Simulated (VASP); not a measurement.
# CdSe (P6_3mc) in VASP: single point with r2SCAN

Aim: the single point of CdSe with r2SCAN.

Program: VASP 6.6.1. These are calculated values, not measurements. Logs are shortened: lines on timing, memory, paths and dates and some standing lists are left out, and cuts for length are marked.

**The experiment to reproduce.**

A printed reference work, data compilation reports, for a bulk crystal of CdSe at 2 K: band gap 1.841 eV.

The runs below are set against these values where they give the same quantity.

### 1 The cell of the first run

It takes space group P6_3mc (No. 186, hexagonal). The conventional cell has a = 4.341 Å, b = 4.341 Å, c = 7.077 Å, α = 90.00°, β = 90.00°, γ = 120.00°. Cd (site symmetry 3m) has 4 Se at 2.66 Å within 3.5 Å. Se (site symmetry 3m) has 4 Cd at 2.66 Å within 3.5 Å.

### 2 Single point, r2SCAN

The input, POSCAR:

```
CdSe
1.0
    4.3407184391      0.0000000000      0.0000000000
   -2.1703592196      3.7591724389      0.0000000000
    0.0000000000      0.0000000000      7.0766648648
Cd Se
2 2
Direct
    0.3333333333      0.6666666667      0.0045236757
    0.6666666667      0.3333333333      0.5045236757
    0.3333333333      0.6666666667      0.3804763243
    0.6666666667      0.3333333333      0.8804763243
```

The input, INCAR.step1:

```
ALGO = Normal ; EDIFF = 1E-5
ENCUT = 550 ; GGA = PE
GGA_COMPAT = False ; ISMEAR = 0
LASPH = True ; LCHARG = False
LREAL = False ; LWAVE = True
NBANDS = 26 ; NELM = 120
PREC = Accurate ; SIGMA = 0.01
```

The input, INCAR.step2:

```
ALGO = Normal ; EDIFF = 1E-6
ENCUT = 550 ; GGA_COMPAT = False
ISIF = 2 ; ISMEAR = 0
ISTART = 1 ; LASPH = True
LCHARG = True ; LELF = True
LMIXTAU = True ; LREAL = False
LVHAR = True ; LWAVE = False
METAGGA = R2SCAN ; NBANDS = 26
NELM = 120 ; PREC = Accurate
SIGMA = 0.01
```

The input, KPOINTS:

```
k-points
0
Gamma
  12 12 4
```

Potentials or basis: VASP PAW PBE potentials, release 64 (Cd, Se).

The run is started by

```
$ cat potpaw_PBE.64/Cd/POTCAR potpaw_PBE.64/Se/POTCAR > POTCAR
$ cp INCAR.step1 INCAR
$ mpirun -np 1 vasp_std > vasp.out
$ cp INCAR.step2 INCAR
$ mpirun -np 1 vasp_std > vasp.out
```

OUTCAR:

```text
EDIFF = 1E-6
   ENCUT = 550
   ISIF = 2
   ISMEAR = 0
   ISTART = 1
   LASPH = True
   LREAL = False
   METAGGA = R2SCAN
   NELM = 120
   PREC = Accurate

 ion  position               nearest neighbor table
   1  0.333  0.667  0.005-   4 2.66   4 2.66   4 2.66   3 2.66
   2  0.667  0.333  0.505-   3 2.66   3 2.66   3 2.66   4 2.66
   3  0.333  0.667  0.380-   2 2.66   2 2.66   2 2.66   1 2.66
   4  0.667  0.333  0.880-   1 2.66   1 2.66   1 2.66   2 2.66

  LATTYP: Found a hexagonal cell.
 ALAT       =     4.3407184391
 C/A-ratio  =     1.6302980633

  Lattice vectors:

 A1 = (   4.3407184391,   0.0000000000,   0.0000000000)
 A2 = (  -2.1703592196,   3.7591724389,   0.0000000000)
 A3 = (   0.0000000000,   0.0000000000,   7.0766648648)

Analysis of symmetry for initial positions (statically):
=====================================================================
 Subroutine PRICEL returns:
 Original cell was already a primitive cell.

 Routine SETGRP: Setting up the symmetry group for a
 hexagonal supercell.

 Subroutine GETGRP returns: Found 12 space group operations
 (whereof  6 operations were pure point group operations)
 out of a pool of 24 trial point group operations.

The static configuration has the point symmetry C_3v.
 The point group associated with its full space group is C_6v.

Analysis of symmetry for dynamics (positions and initial velocities):
=====================================================================
 Subroutine PRICEL returns:
 Original cell was already a primitive cell.

 Routine SETGRP: Setting up the symmetry group for a
 hexagonal supercell.

 Subroutine GETGRP returns: Found 12 space group operations
 (whereof  6 operations were pure point group operations)
 out of a pool of 24 trial point group operations.

The dynamic configuration has the point symmetry C_3v.
 The point group associated with its full space group is C_6v.

 Subroutine INISYM returns: Found 12 space group operations
 (whereof  6 operations are pure point group operations),
 and found     1 'primitive' translations

----------------------------------------------------------------------------------------

                                     Primitive cell

  volume of cell :     115.4735

  direct lattice vectors                    reciprocal lattice vectors
[... 90 lines left out ...]
   NELM   =    120;   NELMIN=  2; NELMDL=  0     # of ELM steps
   EDIFF  = 0.1E-05   stopping-criterion for ELM
   LREAL  =      F    real-space projection
   EDIFFG = 0.1E-04   stopping-criterion for IOM
   NSW    =      0    number of steps for IOM
   IBRION =     -1    ionic relax: 0-MD 1-quasi-New 2-CG
   NFREE  =      0    steps in history (QN), initial steepest desc. (CG)
   ISIF   =      2    stress and relaxation
   ISYM   =      2    0-nonsym 1-usesym 2-fastsym
   POTIM  = 0.5000    time-step for ionic-motion
   TEBEG  =    0.0;   TEEND  =   0.0 temperature during run
   PSTRESS=    0.0 pullay stress
   NELECT =      36.0000    total number of electrons
   NUPDOWN=      -1.0000    fix difference up-down
   EMIN   =  10.00;   EMAX   =-10.00  energy-range for DOS
   EFERMI =   0.00;   METHOD = LEGACY
   ISMEAR =     0;   SIGMA  =   0.01  broadening in eV -4-tet -1-fermi 0-gaus
   EFERMI_NEDOS =   21; number of points for ismear=-14 and -15
   IALGO  =     38    algorithm
   IMIX   =      4    mixing-type and parameters
     AMIX     =   0.40;   BMIX     =  1.00
     AMIX_MAG =   1.60;   BMIX_MAG =  1.00
  volume/ion in A,a.u.               =      28.87       194.81
  Fermi-wavevector in a.u.,A,eV,Ry     =   1.110064  2.097718 16.765683  1.232243
  Thomas-Fermi vector in A             =   2.246612
   LORBIT       =      0    0 simple, 1 ext, 2 COOP (PROOUT), +10 PAW based schemes
   METAGGA = R2SCAN    functional components
   LHFCALC =     F    Hartree Fock is set to
   AEXX    =    0.0000 exact exchange contribution
   IVDW    =     0    specifies the selected vdW correction
   LEPSILON=     F    determine dielectric tensor
   LRPA    =     F    only Hartree local field effects (RPA)
 non-spin polarized calculation
 Gauss-broadening in eV      SIGMA  =   0.01
  energy-cutoff  :      550.00
  volume of cell :      115.47
 maximum number of plane-waves:      3408
 NGX is ok and might be reduce to    36

 number of electron      35.9999991 magnetization

 Free energy of the ion-electron system (eV)
  ---------------------------------------------------
  ext. energy  EPLUGINS =         0.00000000
  ---------------------------------------------------
  free energy    TOTEN  =       -71.83309383 eV

  energy without entropy =      -71.83309383  energy(sigma->0) =      -71.83309383

 E-fermi :   0.4856     XC(G=0):  -9.2966

 val. band max:        0.4419762409   @ k =   0.0000   0.0000   0.0000
 cond. band min:       1.5364428772   @ k =   0.0000   0.0000   0.0000
 fundamental gap:      1.0944666363
 Fermi energy:         0.4855818449

 k-point     1 :       0.0000    0.0000    0.0000
  band No.  band energies     occupation
      1     -12.4355      2.00000
      2     -12.0731      2.00000
      3      -7.6326      2.00000
      4      -7.6268      2.00000
      5      -7.6268      2.00000
      6      -7.5583      2.00000
[... 685 lines left out ...]
     25       8.4056      0.00000
     26       9.5722      0.00000

 [... further k-points ...]

------------------------ aborting loop because EDIFF is reached ----------------------------------------

  FORCE on cell =-STRESS in cart. coord.  units (eV):
  Direction    XX          YY          ZZ          XY          YZ          ZX
  --------------------------------------------------------------------------------------
  -------------------------------------------------------------------------------------
  Total        0.1503793      0.1503793      0.1699875     -0.0000000      0.0000000      0.0000000
  in kB        2.0864887      2.0864887      2.3585505     -0.0000000      0.0000000      0.0000000
  external PRESSURE =       2.1771759 kB  Pullay stress =       0.0000000 kB

 VOLUME and BASIS-vectors are now :
 -----------------------------------------------------------------------------
  energy-cutoff  :      550.00
  volume of cell :      115.47
      direct lattice vectors                 reciprocal lattice vectors
     4.340718439  0.000000000  0.000000000     0.230376610  0.133007998  0.000000000
    -2.170359220  3.759172439  0.000000000     0.000000000  0.266015996  0.000000000
     0.000000000  0.000000000  7.076664865     0.000000000  0.000000000  0.141309504

 POSITION                                       TOTAL-FORCE (eV/Angst)
 -----------------------------------------------------------------------------------
     -0.00000      2.50611      0.03201         0.000000      0.000000     -0.000139
      2.17036      1.25306      3.57034        -0.000000      0.000000     -0.000139
     -0.00000      2.50611      2.69250        -0.000000      0.000000      0.000139
      2.17036      1.25306      6.23084         0.000000     -0.000000      0.000139
 -----------------------------------------------------------------------------------
    total drift:                               -0.000000      0.000000      0.002902

  FREE ENERGIE OF THE ION-ELECTRON SYSTEM (eV)
  ---------------------------------------------------
  free  energy   TOTEN  =       -71.8330938293 eV

  energy  without entropy=      -71.8330938293  energy(sigma->0) =      -71.83309383
```

Wall time 17 min (1 thread of Oxide Virtual Turin-like, shared host); peak memory 0.34 GiB.

What came out:

```yaml
Free_energy: -71.8331 eV
Pressure: 0.2 GPa
Band_gap_on_the_k_mesh: 1.09 eV
```

Levels at points of the mesh, in eV from the valence-band top:
| k point | band 14 | band 15 | band 16 | band 17 | band 18 | band 19 | band 20 | band 21 | band 22 | band 23 |
| --- | --- | --- | --- | --- | --- | --- | --- | --- | --- | --- |
| (0.00, 0.00, 0.00) | -0.74 | -0.74 | -0.04 | 0.00 | 0.00 | 1.09 | 2.64 | 6.38 | 6.38 | 6.69 |
| (0.50, 0.00, 0.00) | -3.53 | -2.58 | -1.80 | -1.28 | -0.73 | 3.63 | 3.71 | 5.10 | 6.55 | 6.93 |
| (0.00, 0.00, 0.50) | -2.56 | -0.38 | -0.38 | -0.38 | -0.38 | 2.78 | 2.78 | 6.27 | 6.27 | 6.76 |
| (0.50, 0.00, 0.50) | -4.10 | -1.31 | -1.31 | -1.31 | -1.31 | 3.33 | 3.33 | 5.27 | 5.27 | 8.12 |

Caveat: the PAW data sets were made with another functional, which shifts forces and pressure a little.

### 3 How close it comes

Step 2. A measured gap of CdSe is 1.841 eV (2 K; a printed reference work, data compilation); the calculated 1.09 eV misses it by -0.75 eV. Spin-orbit coupling on Cd, Se is left out. The value is that of r2SCAN on a finite k mesh, which can miss the band edges, without temperature or zero-point motion.
